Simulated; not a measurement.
**A strain series on TlBr (rocksalt): isotropic on every length**

Rocksalt TlBr, relaxed with r2SCAN, then strained (isotropic on every length; changes of length per length, axes as in the cell below) with the atoms relaxed again within the symmetry that is left. The symmetry is Fm-3m (No. 225, cubic); a = 6.681 Å in the conventional setting, 37.28 Å³ an atom. Tl has 6 Br at 3.34 Å; Br has 6 Tl at 3.34 Å. Spin-unpolarised throughout. Whether this structure exists isn't addressed.

```xyz
2
Lattice="0.0000 3.3407 3.3407 3.3407 0.0000 3.3407 3.3407 3.3407 0.0000" Properties=species:S:1:pos:R:3 pbc="T T T"
Tl    0.0000    0.0000    0.0000
Br    3.3407    3.3407    3.3407
```

Gaps are the least over each mesh (PBE 6×6×6, r2SCAN 6×6×6, HSE06 4×4×4 when unstrained) and the special points, which keep their unstrained names; stress is the change from the unstrained cell, compression positive.

| strain (%) | gap, PBE (eV) | gap, r2SCAN (eV) | gap, HSE06 (eV) | edges, HSE06 | mean stress, r2SCAN (GPa) | energy rise, r2SCAN (meV/atom) |
| --- | --- | --- | --- | --- | --- | --- |
| -4.52 | 1.603 | 1.919 | 2.213 | L | +3.82 | 51.0 |
| -3.59 | 1.736 | 2.056 | 2.364 | L | +2.81 | 31.1 |
| 0.0 | 2.168 | 2.504 | 2.863 | L | 0.00 | 0.0 |
| +1.48 | 2.311 | 2.654 | 3.031 | L | -0.77 | 4.0 |

Problem. Estimate the row for a strain of -5.5 %.

Solution.

| strain (%) | gap, PBE (eV) | gap, r2SCAN (eV) | gap, HSE06 (eV) | edges, HSE06 | mean stress, r2SCAN (GPa) | energy rise, r2SCAN (meV/atom) |
| --- | --- | --- | --- | --- | --- | --- |
| -5.5 | 1.454 | 1.764 | 2.044 | L | +5.04 | 78.5 |

Between zero and the nearest strains the slope of the HSE06 gap against strain is +0.139 eV per percent for negative and +0.114 for positive strain.

Spin-orbit coupling is left out; in compounds of Pb, Bi, Tl or Hg it can lower a gap by up to about 1 eV, split its edges or invert the bands.

The meshes of the hybrids are coarse, so their gaps aren't converged to the digits shown.

Timing: 18 timed runs behind this (inputs of 2 atoms) took 0.43 to 83 s of wall time each (median 4.8 s), on 2 to 4 threads of Arm Neoverse N1 or Arm Neoverse V1 (where recorded). For example: PBE single point (4 runs), 0.43 to 3.1 s each on 4 threads; PBE band structure, 1.5 s on 2 threads; r2SCAN single point (5 runs), 1.1 to 6.5 s each on 2 to 4 threads; r2SCAN relaxation, 6.9 s on 2 threads; PBE relaxation, 7.7 s on 2 threads; HSE06 single point (5 runs), 9 to 83 s each on 2 to 4 threads. The times give a sense of scale, and aren't a controlled comparison. Some hosts were shared, and the program was a development build.
